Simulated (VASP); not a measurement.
**SnS: single point with HSE06**

SnS:

```
Sn S
1.0
     3.66318    0.00000    0.00000
     0.00000    3.66318    0.00000
     0.00000    0.00000    3.66318
Sn S
1 1
Cartesian
  0.0000 0.0000 0.0000
  1.8316 1.8316 1.8316
```

The cell was built by a generator and needn't be a form met in nature.

```yaml
Program: VASP 6.6.1
Task: single point
Functional: HSE06
Potentials_or_basis: VASP PAW PBE potentials, release 64 (Sn_d, S)
Cutoff: 520 eV
k_mesh: 3 × 3 × 3
Occupations: fermi-dirac, width 0.05 eV
Spin: spin-orbit coupling, no magnetisation
Grid_for_exact_exchange_PRECFOCK: Normal
Screening_parameter: 0.2 1/A
Further_INCAR_settings: ALGO = Normal; EDIFF = 1e-06; NBANDS = 32
```

The pressure is -5.9 GPa and the valence electrons inside the program's atomic spheres are Sn 11.94; S 3.65.

Wall time 4.5 min on 1 thread of Intel(R) Xeon(R) 6975P-C (Granite Rapids), on a shared host, peak memory 0.36 GiB.

Caveat: the k mesh is coarse (spacing up to 0.57 Å⁻¹), so the values aren't converged, least of all with exact exchange; the PAW data sets were made with another functional, which shifts forces and pressure a little.
